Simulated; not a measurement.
input.yaml

```yaml
crystal:
  lattice:
    - [3.2318821451, 0.0, 0.0]
    - [-1.6159410725, 2.7988920397, 0.0]
    - [0.0, 0.0, 5.1741041053]
  atoms:
    - { symbol: Zr, position: [0.3333333333, 0.6666666667, 0.25] }
    - { symbol: Zr, position: [0.6666666667, 0.3333333333, 0.75] }
hamiltonian:
  xc: pbe
  pseudopotentials:
    kind: paw
    paw:
      Zr: "pseudopotentials/Zr.paw"
basis:
  ecutwfc: 420
  fft_grid_basis: typed
kpoints:
  mp_grid: { grid: [11, 11, 6], shift: [0, 0, 0] }
magnetization:
  spin_polarized: false
scf:
  occupations: { method: fermi_dirac, width: 0.6 }
  lower_state_search: "off"
output:
  stress: true
  write_density: true
  write_potential: true
  elf: true
  volumetric_format: npy
```

and its output:

```
band count auto-derived: 21 (N_el = 24.0; filled up to band 12; 16 by the electrons, moments and atoms)
Engine: dft, x86_64-unknown-linux-gnu
Pseudopotentials: kind: paw
Pseudopotential: Zr, paw, valence charge 12, recommended cutoff 420 eV (normal) 
Functional definition: PBE
  parameter kappa = 0.804
  parameter beta = 0.06672455060314922
  exchange = pbe_x(kappa = kappa, mu = beta*pi^2/3)
  correlation = pbe_c(beta = beta)
Crystal: 2 atoms, lattice volume = 46.803 Å³
Basis set: ecut = 420 eV, 941 PW (Γ)
Bands: 21, of which v1, the nominal top of the filled ones, is band 12 counted from 1 (11 counted from 0)
Symmetry: 24 space group operations
Space group: P63/mmc (ITA 194), of the structure as read, at distance tolerance 3.6e-5 Å
k-points: 64 of 726
Non-local potential: Zr, projectors of the file, l = 0: 3, l = 1: 2, l = 2: 2, l = 3: 2
PAW form: soft (Blöchl's): semilocal exchange-correlation on the pseudo side does not see the compensation charge
PAW one-centre angular grid: Zr, 590 points (default); XC on 64 Gauss nodes
Initial density: superposition of atomic densities (neutral atoms: chi_scale 0, normalization atom), corrected by the library's trained network
Initial wavefunctions: pseudopotential atomic-orbital guess
Functional: x = pbe(κ = 0.804, μ = 0.2195149727645171), c = pbe(β = 0.06672455060314922)
SCF iter   1: F=—  HF=-8369.239136 eV  |F-HF|=—  |Δ(HF+E_count)|=         —  Δρ=6.27e-3  dr2=2.21e-2  ethr=1.77e-3  ⟨swp⟩=4.9  Hψ=5089  notcnv=0
SCF iter   2: F=—  HF=-8369.233010 eV  |F-HF|=—  |Δ(HF+E_count)|=   6.13e-3  Δρ=3.82e-3  dr2=8.29e-3  ethr=9.19e-5  ⟨swp⟩=1.0  Hψ=1856  notcnv=0
SCF iter   3: F=—  HF=-8369.230443 eV  |F-HF|=—  |Δ(HF+E_count)|=   2.57e-3  Δρ=6.38e-4  dr2=1.10e-4  ethr=3.45e-5  ⟨swp⟩=3.0  Hψ=2383  notcnv=0
SCF iter   4: F=—  HF=-8369.230433 eV  |F-HF|=—  |Δ(HF+E_count)|=   9.77e-6  Δρ=1.79e-4  dr2=6.76e-6  ethr=4.57e-7  ⟨swp⟩=2.4  Hψ=2251  notcnv=0
SCF iter   5: F=—  HF=-8369.230432 eV  |F-HF|=—  |Δ(HF+E_count)|=   1.42e-6  Δρ=3.24e-5  dr2=1.84e-7  ethr=2.82e-8  ⟨swp⟩=2.2  Hψ=2096  notcnv=0
SCF iter   6: F=-8369.230432 eV  HF=-8369.230432 eV  |F-HF|=2.26e-10  |Δ(HF+E_count)|=   4.32e-8  Δρ=2.76e-6  dr2=2.80e-9  ethr=4.17e-10  ⟨swp⟩=7.5  Hψ=7853  notcnv=0
SCF 1 converged in 6 iterations: F = -8369.230432 eV  dr2 = 2.80e-9
SCF converged after 6 iterations
Free energy (F): -8369.230432 eV
Harris-Foulkes:  -8369.230432 eV  (|F-HF|=2.26e-10)
Internal energy: -8366.074737 eV  (E = F + TS)
E sigma→0 (E₀):  -8367.652584 eV
Entropy (-TS):   -3.155695 eV (-1577.847 meV/atom)
Fermi energy:    13.811627 eV
--- Per-component energies (eV) ---
  E_band       = -191.897615
  E_kinetic    = 667.539027
  E_local      = -1262.494865  (includes V_loc(G=0)·N_el)
  E_nonlocal   = 162.028117
  E_hartree    = 391.898513
  E_xc         = -322.813539
  E_vxc        = -381.200711  (∫ρ·V_xc dr)
  E_paw        = -5908.631546  (= ΣΔE_a)
  E_vpaw       = -161.567194  (= ΣTr[D̂ρ^β])
  E_aug_tail   = 0.000049  (compensation charges beyond the density's cutoff)
  E_ewald      = -2093.600492
  E_smearing   = -3.155695  (= −TS)
  E_closure    = 0.000000  (closes the sum)
  Σ components = -8369.230432   (vs F -8369.230432, Δ=0.00e0)
--- Stress (GPa, compression-positive) ---
        4.309806      -0.000000       0.000000
       -0.000000       4.309806       0.000000
        0.000000       0.000000       6.751298
  P = ⅓ Tr σ = 5.1236 GPa (51.236 kbar)
--- Band table (eV; the first three rows and the last of 64) ---
  k-point 0: bands = ["-34.7662", "-34.6163", "-13.2787", "-12.4548", "-12.4548", "-12.3179", "-12.3179", "-12.2864", "8.2864", "10.9182", "14.8320", "14.8320", "14.9610", "15.0621", "15.5111", "15.5111", "16.1591", "16.1591", "18.4265", "18.4265", "23.0460"]
  k-point 1: bands = ["-34.7563", "-34.6265", "-13.2163", "-12.4457", "-12.4457", "-12.3575", "-12.3272", "-12.3272", "8.5144", "10.8897", "14.6743", "14.7327", "14.7327", "14.7849", "15.3500", "15.3500", "16.4855", "16.4855", "18.4776", "18.4776", "23.7942"]
  k-point 2: bands = ["-34.7292", "-34.6543", "-13.0432", "-12.5480", "-12.4208", "-12.4208", "-12.3524", "-12.3524", "9.1419", "10.6462", "14.0780", "14.3661", "14.6517", "14.6517", "15.0218", "15.0218", "17.1910", "17.1910", "18.3969", "18.3969", "23.8048"]
  k-point 63: bands = ["-34.5965", "-34.5965", "-13.0931", "-13.0931", "-12.8368", "-12.8368", "-12.4613", "-12.4613", "12.2274", "12.2274", "13.0032", "13.0032", "13.8734", "13.8734", "16.0193", "16.0193", "18.4619", "18.4619", "21.6395", "21.6395", "23.4612"]
```

Launched by

```sh
dft run input.yaml --threads 1 --pin off --max-ram 3584MiB --backend cpu --events-out ev --progress --plain --runs-dir out
```

On 1 thread of Intel(R) Xeon(R) Platinum 8259CL CPU @ 2.50GHz (Skylake/Cascade Lake) (shared host) this took about 4 s of wall time and 4 s of CPU time.
